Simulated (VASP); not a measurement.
The system is ScCu.

```
Sc Cu
1.0
     0.00000    2.48854    2.48854
     2.48854    0.00000    2.48854
     2.48854    2.48854    0.00000
Sc Cu
1 1
Cartesian
  0.0000 0.0000 0.0000
  2.4885 2.4885 2.4885
```

The cell was built by a generator and needn't be a form met in nature.

| Quantity | Value |
| --- | --- |
| Program | VASP 6.6.1 |
| Task | relaxation of cell and atoms |
| Functional | r2SCAN |
| Potentials or basis | VASP PAW PBE potentials, release 64 (Sc_sv, Cu) |
| Cutoff | 600 eV |
| k mesh | 9 × 9 × 9 |
| Occupations | methfessel-paxton, width 0.1 eV |
| Spin | no spin polarisation |

At the start: pressure 26.4 GPa; volume 15.41 Å³/atom.

**Question.** How do energy, volume and symmetry change on relaxing?

**Answer.** Over 3 steps the energy falls by 258.7 meV/atom and the volume is 19.16 Å³/atom (+24.4 %); space group Fm-3m (No. 225, to 0.05 Å).

The path:
```
step  energy change (eV)  largest force (eV/Å)  pressure (GPa)  volume (Å³)
   1              0.0000                0.0000           26.40        30.82
   2             -0.3756                0.0000           -7.76        43.59
   3             -0.5174                0.0000            0.02        38.33
```

Final structure:
```
Sc Cu
1.0
     0.00000    2.67607    2.67607
     2.67607    0.00000    2.67607
     2.67607    2.67607    0.00000
Sc Cu
1 1
Cartesian
  0.0000 0.0000 0.0000
  2.6761 2.6761 2.6761
```

Caveat: the volume moved by over 15 % at a fixed basis, so the end points are rough; the PAW data sets were made with another functional, which shifts forces and pressure a little.

Timing: the r2SCAN cell relaxation behind this (2 atoms in its input) took 3.3 min of wall time on one MPI rank of Intel Xeon Platinum 8488C (Sapphire Rapids). Command: `mpirun -np 1 vasp_std > vasp.out`. The host was shared with other jobs, which can slow a run.
